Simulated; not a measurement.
All numbers below come from an electronic-structure code, DFT PBE, scalar-relativistic, plane waves, PAW. The screen uses 420 eV, coarse Γ-centred meshes (up to 0.6 Å⁻¹ on the start cell), Gaussian smearing of 0.2 eV, tolerances of 0.08 eV/Å and 0.8 GPa and 16 steps at most, with the symmetry of each start kept. No spin polarisation. Energies are free energies per atom, good to about 0.1 eV/atom between metallic cells, end volumes are rough, and groups of ends are read at 0.1 Å.

Two unrelaxed guesses for GaOs₄:

A.

```yaml
crystal:
  lattice:
    - [3.46835, -3.68204, 0.00000]
    - [3.46835, 3.68204, 0.00000]
    - [0.00000, 0.00000, 3.50307]
  atoms:
    - { symbol: Ga, position: [0.00000, 0.00000, 0.50000] }
    - { symbol: Os, position: [0.21205, 0.78795, 0.00000] }
    - { symbol: Os, position: [0.78795, 0.21205, 0.00000] }
    - { symbol: Os, position: [0.76471, 0.76471, 0.50000] }
    - { symbol: Os, position: [0.23529, 0.23529, 0.50000] }
```

B.

```yaml
crystal:
  lattice:
    - [3.98339, 0.00000, 0.00000]
    - [-1.99170, 3.44972, 0.00000]
    - [0.00000, 0.00000, 6.68598]
  atoms:
    - { symbol: Ga, position: [0.00000, 0.00000, 0.50000] }
    - { symbol: Os, position: [0.33333, 0.66667, 0.50000] }
    - { symbol: Os, position: [0.66667, 0.33333, 0.50000] }
    - { symbol: Os, position: [0.33333, 0.66667, 0.00000] }
    - { symbol: Os, position: [0.66667, 0.33333, 0.00000] }
```

Task: Which is lower as given, and which after relaxing?

Result: As given, B is lower by 4.92 eV/atom. Relaxed, A is lower by 0.32 eV/atom, so the order turns round. A goes from Cmmm at 17.9 Å³/atom to Cmmm at 16.5 Å³/atom and gains 6.51 eV/atom. B goes from P6/mmm at 18.4 Å³/atom to P6/mmm at 17.6 Å³/atom and gains 1.28 eV/atom. The closest pair in A goes from Ga–Os at 1.63 Å to Ga–Os at 2.48 Å. The closest pair in B goes from Ga–Os and Os–Os at 2.30 Å to Os–Os at 2.56 Å. At the end: counting all near atoms (those within 1.25 times the shortest distance at each site; a slash parts the counts of unlike sites), A has Ga 8, Os 8 and B has Ga 6, Os 5/8.

These runs have no spin–orbit coupling, which can matter for Os.

Time and hardware: of two of the runs behind this (PBE cell relaxation; inputs of 5 atoms), the shorter needed 28 s of wall time and the longer 39 s, on one thread of Intel Xeon at 2.7 GHz. Launch command: `dft run input.yaml --threads 1 --pin off --max-ram 2560MiB --backend cpu --events-out ev --progress --plain --runs-dir out`. The hosts were shared with other jobs. The program was a development build.
